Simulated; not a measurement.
# Mg started in the widest void in zincblende AlN, 65 atoms, charge +1

Computed with DFT, PBEsol, PAW, plane waves.

Input:

```yaml
crystal:
  lattice:
    - [8.755444, 0.000000, 0.000000]
    - [0.000000, 8.755444, 0.000000]
    - [0.000000, 0.000000, 8.755444]
  atoms:
    - { symbol: Al, position: [0.999658, 0.002096, 0.997671] }
    - { symbol: Al, position: [0.999043, 0.999943, 0.502826] }
    - { symbol: Al, position: [0.999821, 0.498046, 0.997613] }
    - { symbol: Al, position: [0.996420, 0.498435, 0.501714] }
    - { symbol: Al, position: [0.501494, 0.998316, 0.000512] }
    - { symbol: Al, position: [0.504497, 0.997065, 0.498529] }
    - { symbol: Al, position: [0.500127, 0.498602, 0.000250] }
    - { symbol: Al, position: [0.501720, 0.501569, 0.499050], spin: 0.091 }
    - { symbol: Al, position: [0.249536, 0.248808, 0.997834] }
    - { symbol: Al, position: [0.253163, 0.250776, 0.497103], spin: 0.091 }
    - { symbol: Al, position: [0.251150, 0.750683, 0.999587] }
    - { symbol: Al, position: [0.250216, 0.751517, 0.498387] }
    - { symbol: Al, position: [0.748316, 0.247952, 0.998813] }
    - { symbol: Al, position: [0.752128, 0.249455, 0.499109] }
    - { symbol: Al, position: [0.749615, 0.754141, 0.999014] }
    - { symbol: Al, position: [0.751456, 0.750148, 0.498315] }
    - { symbol: Al, position: [0.248613, 0.997834, 0.248157] }
    - { symbol: Al, position: [0.247876, 0.001824, 0.751237] }
    - { symbol: Al, position: [0.249837, 0.499736, 0.254003], spin: 0.091 }
    - { symbol: Al, position: [0.252425, 0.498616, 0.748135] }
    - { symbol: Al, position: [0.751066, 0.999137, 0.253798] }
    - { symbol: Al, position: [0.750848, 0.997022, 0.749000] }
    - { symbol: Al, position: [0.749961, 0.498956, 0.249454] }
    - { symbol: Al, position: [0.749328, 0.501454, 0.752476] }
    - { symbol: Al, position: [0.002504, 0.252241, 0.246612] }
    - { symbol: Al, position: [0.994946, 0.250095, 0.748068] }
    - { symbol: Al, position: [0.997527, 0.751031, 0.248586] }
    - { symbol: Al, position: [0.000755, 0.752086, 0.754584] }
    - { symbol: Al, position: [0.500916, 0.250850, 0.253804], spin: 0.091 }
    - { symbol: Al, position: [0.499191, 0.251492, 0.748922] }
    - { symbol: Al, position: [0.502988, 0.748166, 0.245502] }
    - { symbol: Al, position: [0.504801, 0.749993, 0.751542] }
    - { symbol: N, position: [0.123491, 0.121748, 0.121980] }
    - { symbol: N, position: [0.126984, 0.121380, 0.622447] }
    - { symbol: N, position: [0.124614, 0.623731, 0.128652] }
    - { symbol: N, position: [0.129499, 0.623634, 0.624188] }
    - { symbol: N, position: [0.626810, 0.122651, 0.121968] }
    - { symbol: N, position: [0.624280, 0.124984, 0.625635] }
    - { symbol: N, position: [0.624002, 0.620191, 0.125104] }
    - { symbol: N, position: [0.625936, 0.626783, 0.627415] }
    - { symbol: N, position: [0.377513, 0.376180, 0.125813], spin: 0.091 }
    - { symbol: N, position: [0.371975, 0.379094, 0.628483], spin: 0.091 }
    - { symbol: N, position: [0.377632, 0.876726, 0.122656] }
    - { symbol: N, position: [0.374525, 0.873710, 0.629297] }
    - { symbol: N, position: [0.871321, 0.373753, 0.123257] }
    - { symbol: N, position: [0.875203, 0.379411, 0.629616] }
    - { symbol: N, position: [0.875265, 0.875468, 0.126496] }
    - { symbol: N, position: [0.871275, 0.879599, 0.619536] }
    - { symbol: N, position: [0.376190, 0.122411, 0.376148], spin: 0.091 }
    - { symbol: N, position: [0.374377, 0.123616, 0.874919] }
    - { symbol: N, position: [0.371898, 0.627863, 0.377010], spin: 0.091 }
    - { symbol: N, position: [0.375407, 0.623466, 0.879058] }
    - { symbol: N, position: [0.872740, 0.123095, 0.374749] }
    - { symbol: N, position: [0.871723, 0.122862, 0.873925] }
    - { symbol: N, position: [0.871990, 0.621446, 0.376824] }
    - { symbol: N, position: [0.872002, 0.622147, 0.874519] }
    - { symbol: N, position: [0.121247, 0.380545, 0.375053], spin: 0.091 }
    - { symbol: N, position: [0.123819, 0.375887, 0.874743] }
    - { symbol: N, position: [0.115987, 0.879460, 0.374491] }
    - { symbol: N, position: [0.129502, 0.877476, 0.876100] }
    - { symbol: N, position: [0.626872, 0.374254, 0.372757], spin: 0.091 }
    - { symbol: N, position: [0.620695, 0.376010, 0.875292] }
    - { symbol: N, position: [0.626456, 0.874515, 0.374576] }
    - { symbol: N, position: [0.623749, 0.877006, 0.883047] }
    - { symbol: Mg, position: [0.372059, 0.372312, 0.376493], spin: 0.091 }
  symmetry: { detect: false }
kpoints:
  mp_grid: { grid: [1, 1, 1], shift: [0.25, 0.25, 0.25] }
hamiltonian:
  xc: pbesol
total_charge: 1
magnetization:
  spin_polarized: true
scf:
  occupations: { method: fermi_dirac, width: 0.01 }
relax:
  f_tol: 0.03
  max_steps: 80
  escape_saddle: false
  adjacent_minimum: "off"
output:
  forces: true
  eigenvalues: true
  populations: true
  charged_corrections: { epsilon: 8.5 }
```

Started with:

```sh
dft run in.yaml --threads 7 --pin off --max-ram 13300MiB --runs-dir r --events-out ev --progress --plain
```

The program printed, less machine lines and repeats, with […] for rows cut from tables:

```
Pseudopotentials: kind: paw
Functional definition: PBEsol
  exchange = pbesol_x
  correlation = pbesol_c
Crystal: 65 atoms, lattice volume = 671.173 Å³
Basis set: ecut = 420 eV, 13205 PW (Γ), exchange–correlation on 120×120×120 points (8 copies of the dense FFT grid, shifted against one another)
Bands: 199, of which v1, the nominal top of the filled ones, is band 133 counted from 1 (132 counted from 0)
Symmetry: 1 space group operations
k-points: 1
Non-local potential: Al, projectors of the file, l = 0: 2, l = 1: 2, l = 2: 1
Non-local potential: N, projectors of the file, l = 0: 2, l = 1: 2, l = 2: 1
[…]
Initial density: superposition of atomic densities (chi_scale 0.1, normalization cell, long waves kept (reshape's long-wave potential 0.38 eV rms))
Starting moments: Σ|m| = 1.001 μB on 11 of 65 sites
Initial wavefunctions: pseudopotential atomic-orbital guess
Functional: x = pbesol(κ = 0.804, μ = 0.12345679012345678), c = pbesol(β = 0.046)
SCF iter   1: F=—  HF=-30940.143157 eV  |F-HF|=—  |Δ(HF+E_count)|=         —  Δρ=6.54e-2 (↑6.54e-2 ↓6.54e-2)  dr2=1.47e2  dr2_m=5.02e-2  M=0.990 μB ∫|m|=1.033 μB  β_m=0.30  ethr=3.10e-3  ⟨swp⟩=6.0  Hψ=1812  notcnv=0  defer=77
[…]
spin=Collinear: Resta preconditioning applied to the charge; magnetization (m = ρ↑ − ρ↓) channel mixes plain (no charge-response kernel on spin).
SCF iter   2: F=—  HF=-30906.156659 eV  |F-HF|=—  |Δ(HF+E_count)|=    3.40e1  Δρ=3.23e-2 (↑3.18e-2 ↓3.23e-2)  dr2=3.72e1  dr2_m=1.96e-2  M=0.999 μB ∫|m|=1.035 μB  β_m=0.30  ethr=3.10e-3  ⟨swp⟩=3.0  Hψ=740  notcnv=0  defer=120
[…]
Mixer restart at iter 12: flushing history
spin-set hold released at iteration 12 (site moments contracting): the magnetisation degrees of freedom join the quasi-Newton model from the next iteration; the mixer history was flushed
[…]
SCF 1 converged in 15 iterations: F = -30894.858107 eV  dr2 = 1.71e-8
[…]
relax step   1: F+E_penalty+E_count = -30894.85810716 eV  Δ(F+E_penalty+E_count) = +0.000e0 eV  max|allowed force component| = 8.059e0 eV/Å  Δτ_max = 0.0000 Å  (15 SCF iters, dr2 threshold 2.25e-5 eV, accepted)
Initial density: handed on by an earlier stage of this run
Starting moments: Σ|m| = 1.001 μB on 11 of 65 sites; this step starts from the density that it was given
Initial wavefunctions: those handed on with the density
[…]
spin=Collinear: Resta preconditioning applied to the charge; magnetization (m = ρ↑ − ρ↓) channel mixes plain (no charge-response kernel on spin).
[…]
relax step   2: F+E_penalty+E_count = -30901.95775197 eV  Δ(F+E_penalty+E_count) = -7.100e0 eV  max|allowed force component| = 3.581e0 eV/Å  Δτ_max = 0.1951 Å  (7 SCF iters, dr2 threshold 1.00e-4 eV, accepted)
[…]
spin=Collinear: Resta preconditioning applied to the charge; magnetization (m = ρ↑ − ρ↓) channel mixes plain (no charge-response kernel on spin).
the starting moments were not kept: 6 of 11 ended reversed and 5 kept their direction, counting a site from 0.1 of the cell's largest site moment. The largest reversed, site 60 (counted from 0, in the order of the report's site_moments_mub), started with +0.091 μB and closes at -2.2e-3 μB in its sphere.
relax step   3: F+E_penalty+E_count = -30903.58919735 eV  Δ(F+E_penalty+E_count) = -1.631e0 eV  max|allowed force component| = 7.744e-1 eV/Å  Δτ_max = 0.1637 Å  (6 SCF iters, dr2 threshold 1.00e-4 eV, accepted)
[…]
spin=Collinear: Resta preconditioning applied to the charge; magnetization (m = ρ↑ − ρ↓) channel mixes plain (no charge-response kernel on spin).
the starting moments were not kept: 6 of 11 ended reversed and 5 kept their direction, counting a site from 0.1 of the cell's largest site moment. The largest reversed, site 60 (counted from 0, in the order of the report's site_moments_mub), started with +0.091 μB and closes at -2.2e-3 μB in its sphere.
relax step   4: F+E_penalty+E_count = -30903.65301160 eV  Δ(F+E_penalty+E_count) = -6.381e-2 eV  max|allowed force component| = 1.790e-1 eV/Å  Δτ_max = 0.0265 Å  (5 SCF iters, dr2 threshold 3.75e-5 eV, accepted)
[…]
spin=Collinear: Resta preconditioning applied to the charge; magnetization (m = ρ↑ − ρ↓) channel mixes plain (no charge-response kernel on spin).
the starting moments were not kept: 6 of 11 ended reversed and 5 kept their direction, counting a site from 0.1 of the cell's largest site moment. The largest reversed, site 50 (counted from 0, in the order of the report's site_moments_mub), started with +0.091 μB and closes at -2.1e-3 μB in its sphere.
relax step   5: F+E_penalty+E_count = -30903.65910716 eV  Δ(F+E_penalty+E_count) = -6.096e-3 eV  max|allowed force component| = 6.861e-2 eV/Å  Δτ_max = 0.0178 Å  (7 SCF iters, dr2 threshold 2.00e-6 eV, accepted)
[…]
spin=Collinear: Resta preconditioning applied to the charge; magnetization (m = ρ↑ − ρ↓) channel mixes plain (no charge-response kernel on spin).
[…]
the starting moments were not kept: 6 of 11 ended reversed and 5 kept their direction, counting a site from 0.1 of the cell's largest site moment. The largest reversed, site 60 (counted from 0, in the order of the report's site_moments_mub), started with +0.091 μB and closes at -1.9e-3 μB in its sphere.
SCF 6 converged in 8 iterations: F = -30903.660963 eV  dr2 = 1.82e-9
  greatest PAW one-centre occupation: 1.000 electrons in one spin orbital (limit 2), on the Mg atom at site 64 (counted from 0), in its partial waves of l = 1
relax step   6: F+E_penalty+E_count = -30903.66096313 eV  Δ(F+E_penalty+E_count) = -1.856e-3 eV  max|allowed force component| = 3.791e-2 eV/Å  Δτ_max = 0.0174 Å  (8 SCF iters, accepted)
[…]
preconditioner: auto → Resta (q_TF=auto, 2.337 Å⁻¹)  ε∞=4.1  [insulator: Δε(μ)=0.122 eV  Ē_g=13.101 eV  σ=0.010 eV  W_gap=1.00  n_scr=146 (ndim 8)  ℏωp=23.0 eV  f_vac=0.000  D(μ)=0.58/eV (n_scr^D=0)  ε∞_Penn≈4.1]
spin=Collinear: Resta preconditioning applied to the charge; magnetization (m = ρ↑ − ρ↓) channel mixes plain (no charge-response kernel on spin).
[…]
SCF iter   6: F=-30903.661338 eV  HF=-30903.661338 eV  |F-HF|=4.03e-8  |Δ(HF+E_count)|=   2.51e-8  Δρ=1.40e-6 (↑1.40e-6 ↓1.39e-6)  dr2=5.14e-8  dr2_m=4.57e-10  M=1.000 μB ∫|m|=1.120 μB  β_m=0.73  ethr=3.77e-11  ⟨swp⟩=12.0  Hψ=1742  notcnv=0
SCF iter   7: F=-30903.661338 eV  HF=-30903.661338 eV  |F-HF|=3.64e-11  |Δ(HF+E_count)|=   1.14e-8  Δρ=2.30e-7 (↑2.30e-7 ↓2.25e-7)  dr2=9.62e-10  dr2_m=7.39e-11  M=1.000 μB ∫|m|=1.120 μB  ethr=1.94e-11  ⟨swp⟩=2.0  Hψ=921  notcnv=0
the starting moments were not kept: 6 of 11 ended reversed and 5 kept their direction, counting a site from 0.1 of the cell's largest site moment. The largest reversed, site 50 (counted from 0, in the order of the report's site_moments_mub), started with +0.091 μB and closes at -1.9e-3 μB in its sphere.
SCF 7 converged in 7 iterations: F = -30903.661338 eV  dr2 = 9.62e-10
relax step   7: F+E_penalty+E_count = -30903.66133765 eV  Δ(F+E_penalty+E_count) = -3.745e-4 eV  max|allowed force component| = 2.286e-2 eV/Å  Δτ_max = 0.0111 Å  (7 SCF iters, accepted)
SCF converged after 7 iterations
Magnetization: 0.9999 μB (133.0000 up, 132.0000 down)
Absolute magnetization: 1.1219 μB (∫|ρ↑−ρ↓|, with the PAW one-centre terms)
Spin contamination: 0.0020 ħ² per cell (⟨S²⟩ above its minimum at these occupations)
Per-site moments (μB) at R_I (Å): [(0.002749310881360176, 0.776777569932925), (0.0030622913029135137, 0.7653925923114762), (0.003053585747104195, 0.765216780830637), (0.0024622264956470604, 0.7792835273605379), (0.0030717262609506082, 0.7655270680015271), (0.002469247828066368, 0.7796603634836357), (0.002465345074735571, 0.7793351253059634), (0.0014249333007430667, 0.7280302101359574), (0.00231058
Free energy (F): -30903.661338 eV
Harris-Foulkes:  -30903.661338 eV  (|F-HF|=3.64e-11)
Internal energy: -30903.660923 eV  (E = F + TS)
E sigma→0 (E₀):  -30903.661130 eV
Entropy (-TS):   -0.000415 eV (-0.006 meV/atom)
Fermi energy:    10.876874 eV
--- Per-component energies (eV) ---
  E_band       = 177.806057
  E_kinetic    = 5151.228709
  E_local      = -9134.451592  (includes V_loc(G=0)·N_el)
  E_nonlocal   = 1877.672200
  E_hartree    = 3259.529925
  E_xc         = -3245.574431
  E_vxc        = -3469.299104  (∫ρ·V_xc dr)
  E_paw        = -18765.994333  (= ΣΔE_a)
  E_vpaw       = -766.407194  (= ΣTr[D̂ρ^β])
  E_aug_tail   = 0.003028  (compensation charges beyond the density's cutoff)
  E_ewald      = -10047.644901
  E_core_change = 1.570473  (= ΣΔE_core)
  E_smearing   = -0.000415  (= −TS)
  E_closure    = 0.000000  (closes the sum)
  E_deformation_potential = 17.467722  (in the stress; not in F)
  Σ components = -30903.661338   (vs F -30903.661338, Δ=0.00e0)
--- Forces (eV/Å), atoms counted from 1 ---
  atom   1  Al     0.00533542    -0.00617681    -0.00128299
  atom   2  Al     0.00006710    -0.00473466    -0.00197813
  atom   3  Al     0.00568379    -0.01438186     0.00091939
  atom   4  Al    -0.00631256    -0.00486355     0.00400298
  atom   5  Al     0.00375758    -0.00882189    -0.00663127
  atom   6  Al     0.00056820    -0.01200551    -0.00025540
  atom   7  Al     0.00461531    -0.00553699    -0.00732681
[…]
  atom  59  N      0.00238604     0.01534478     0.01246363
  atom  60  N      0.00101356     0.01061596     0.00464294
  atom  61  N     -0.00273693     0.01051161     0.00500424
  atom  62  N      0.00032737     0.01420593     0.00543702
  atom  63  N     -0.00183514     0.01544012     0.00790297
  atom  64  N     -0.00003286     0.01229626     0.00540927
  atom  65  Mg    -0.00100874     0.00075875     0.00006156
  max |Σ_I F_I| component: 5.24e-5 eV/Å
--- Charged-cell corrections in eV (Makov–Payne, q = +1.000 e, ε = 8.500) ---
  F (periodic)     = -30903.661338  (uncorrected; the corrections below are reported, never added to it)
  E_corr1          = +0.274492  (monopole, q²α_M/2εL)
  F Makov-Payne    = -30903.386846  (F + E_corr1; no measured alignment; for a localised charge, not one spread in a band: unchecked)
--- Band table (eV) ---
  k-point 0 ↑: bands = ["-66.3148", "-33.2952", "-33.2921", "-33.2917", "-7.7541", "-7.2586", "-7.1298", "-7.1294", "-6.7237", "-6.6282", "-6.6279", "-6.3588", "-6.2286", "-6.1880", "-6.1876", "-5.9881", "-5.9874", "-5.9254", "-5.8685", "-5.8490", "-5.8486", "-5.7855", "-5.7020", "-5.7011", "-5.5422", "-5.5083", "-5.5077", "-5.3766", "-5.3757", "-5.2858", "-5.2265", "-5.2219", "-5.2216", "-5.1971" …
  k-point 0 ↓: bands = ["-66.3089", "-33.2864", "-33.2860", "-33.2855", "-7.7410", "-7.2475", "-7.1170", "-7.1166", "-6.7140", "-6.6173", "-6.6170", "-6.3503", "-6.2195", "-6.1780", "-6.1776", "-5.9835", "-5.9828", "-5.9162", "-5.8595", "-5.8417", "-5.8413", "-5.7816", "-5.6978", "-5.6969", "-5.5368", "-5.5044", "-5.5038", "-5.3750", "-5.3740", "-5.2759", "-5.2203", "-5.2161", "-5.2158", "-5.1962" …
--- Relaxed structure (7 steps of the walk, 7 accepted, 0 SCFs on fresh bases) ---
  F+E_penalty+E_count = -30903.66133765 eV   max|allowed force component| = 2.286e-2 eV/Å
  atoms:
    - { symbol: Al, position: [0.99865857294646, -0.0010773534330183084, 0.9990516470254324] }
    - { symbol: Al, position: [0.9946001678976355, 0.9948223776481406, 0.4991638023615801] }
    - { symbol: Al, position: [0.9946070251420221, 0.4990593123524427, 0.9949813124494061] }
    - { symbol: Al, position: [0.9999263830241242, 0.5001980965811825, 0.5003026049609812] }
    - { symbol: Al, position: [0.498769828443076, 0.994810310011842, -0.005038595817200414] }
    - { symbol: Al, position: [0.4999655682017383, 1.0001351307774506, 0.5003213527492107] }
    - { symbol: Al, position: [0.499939568039286, 0.5001874416012293, 0.00027224933071012396] }
    - { symbol: Al, position: [0.5198827556431317, 0.5202934817633583, 0.5203065336694601] }
    - { symbol: Al, position: [0.24939513557868664, 0.24960992646527538, 1.0001058703918244] }
    - { symbol: Al, position: [0.22943468112772997, 0.22979803814595212, 0.5196536673915624] }
    - { symbol: Al, position: [0.2506256818423216, 0.7549796265541715, 0.9948496963279297] }
    - { symbol: Al, position: [0.249462430003613, 0.7498387415197952, 0.5001968845477529] }
    - { symbol: Al, position: [0.7547806834594206, 0.2508939871419044, 0.9948664289387998] }
    - { symbol: Al, position: [0.7494881965467374, 0.24980940459270054, 0.5001951134614336] }
    - { symbol: Al, position: [0.7506091503685216, 0.7508728548514054, 0.9990205512124011] }
    - { symbol: Al, position: [0.7547921999597671, 0.7551043533284135, 0.49907317812951246] }
    - { symbol: Al, position: [0.24937515723750434, 0.9999683669363679, 0.249780653656319] }
    - { symbol: Al, position: [0.2506199443570087, -0.005273913564531495, 0.7551962125289703] }
    - { symbol: Al, position: [0.22963414273299626, 0.5196131130379114, 0.23008575911015808] }
    - { symbol: Al, position: [0.24952903213641223, 0.5000457871003412, 0.7499505500047923] }
    - { symbol: Al, position: [0.7547939128211633, 0.9947247039354586, 0.2510181503227702] }
    - { symbol: Al, position: [0.7506125179740181, 0.9988492156097843, 0.7510303770135203] }
    - { symbol: Al, position: [0.7495279155683434, 0.500063176937775, 0.24993684297371835] }
    - { symbol: Al, position: [0.7548383306673029, 0.498892707379674, 0.7552380475023466] }
    - { symbol: Al, position: [-0.000269506554284729, 0.24956510444955762, 0.2497724659302697] }
    - { symbol: Al, position: [0.9944916630631208, 0.25087911336995583, 0.7551355412908833] }
    - { symbol: Al, position: [0.9944665529002648, 0.7549185700956181, 0.251011267654232] }
    - { symbol: Al, position: [-0.001363303254411946, 0.7508628113843565, 0.7510047688686988] }
    - { symbol: Al, position: [0.5192652128065632, 0.22963233008579056, 0.22976079559656437] }
    - { symbol: Al, position: [0.49982007039203824, 0.24979059270134782, 0.7499059938938437] }
    - { symbol: Al, position: [0.49982701316880995, 0.7497931051526011, 0.2498800722904699] }
    - { symbol: Al, position: [0.4986884481800465, 0.755095791999778, 0.7552061296405925] }
    - { symbol: N, position: [0.12465235713416442, 0.12482772547555968, 0.12497466549468174] }
    - { symbol: N, position: [0.11348140231670098, 0.11363592540730758, 0.6365049984930868] }
    - { symbol: N, position: [0.11355783461570272, 0.6362375939940142, 0.11387417772514037] }
    - { symbol: N, position: [0.12475922890364848, 0.625096300180412, 0.6253035914170644] }
    - { symbol: N, position: [0.6362088513612052, 0.11357426796877375, 0.11373073306456054] }
    - { symbol: N, position: [0.6249431820305389, 0.12493687825223021, 0.6252817393513097] }
    - { symbol: N, position: [0.6249435697630311, 0.6250881660010528, 0.12511102029031576] }
    - { symbol: N, position: [0.6363376835518354, 0.6365458002163992, 0.6367458453698785] }
    - { symbol: N, position: [0.37480504780577784, 0.37491200358421367, 0.1331542106589725] }
    - { symbol: N, position: [0.374853598625273, 0.3750243120957449, 0.6171786947829131] }
    - { symbol: N, position: [0.3748398718426831, 0.8750483976620846, 0.12621669812968214] }
    - { symbol: N, position: [0.3749073050097831, 0.8750072371265561, 0.6240374250418533] }
    - { symbol: N, position: [0.87490973755571, 0.37501972097948316, 0.1262422132431102] }
    - { symbol: N, position: [0.8748916115269043, 0.37509344257844424, 0.6240036317269078] }
    - { symbol: N, position: [0.8748300454189234, 0.8749334235082655, 0.12383792890484704] }
    - { symbol: N, position: [0.8748359595731259, 0.8749997133238546, 0.6264872321456196] }
    - { symbol: N, position: [0.3747962542759817, 0.13291908811993075, 0.37510058790491413] }
    - { symbol: N, position: [0.37488559738366034, 0.1260404415475455, 0.8752302415047379] }
    - { symbol: N, position: [0.3748826448619655, 0.6170045007237934, 0.37525148681889603] }
    - { symbol: N, position: [0.37495027858861135, 0.6238619270988307, 0.8751896678237772] }
    - { symbol: N, position: [0.874887210548312, 0.1260344189002979, 0.37522726234844755] }
    - { symbol: N, position: [0.8748045844575705, 0.12365148448782229, 0.8751115575727233] }
    - { symbol: N, position: [0.874839213409669, 0.623854708760694, 0.37532488773502987] }
    - { symbol: N, position: [0.8748381613776431, 0.6263226675411072, 0.875185571429754] }
    - { symbol: N, position: [0.13283169161099892, 0.3749317295142485, 0.37513387255470293] }
    - { symbol: N, position: [0.1258857597892788, 0.3750143596517459, 0.875237634003455] }
    - { symbol: N, position: [0.12584123255919752, 0.8750380788050434, 0.37516565721608314] }
    - { symbol: N, position: [0.12347901970039786, 0.8749550382672606, 0.8751656256130114] }
    - { symbol: N, position: [0.6168459562867511, 0.37499756920189126, 0.37517390461187566] }
    - { symbol: N, position: [0.623684383121875, 0.37507457265695915, 0.8752216224825999] }
    - { symbol: N, position: [0.6236942727565759, 0.8750061012980512, 0.37525052663135694] }
    - { symbol: N, position: [0.6261489957635854, 0.8749866326485553, 0.8751915857169039] }
    - { symbol: Mg, position: [0.37513232405174807, 0.3750684659077908, 0.3753715767828391] }
--- Löwdin populations: 65 sites ---
  site symbol       q [e]    m [muB]
     0     Al      1.9342     0.0242
     1     Al      1.9489     0.0312
[…]
    63      N      5.9949     0.0004
    64     Mg      8.2905     0.0166
  spilling = 0.008198 (of n_electrons = 265.000000)
```

Absolute energies hang on the potentials; compare differences alone.

One k point and one spin start were run, so the state needn't be the lowest, and an added charge can sit in a band of the host.

Time: 53 s of wall time on 7 threads of a Neoverse-V2 processor, on a host shared with other runs; peak host memory 1.8 GiB.
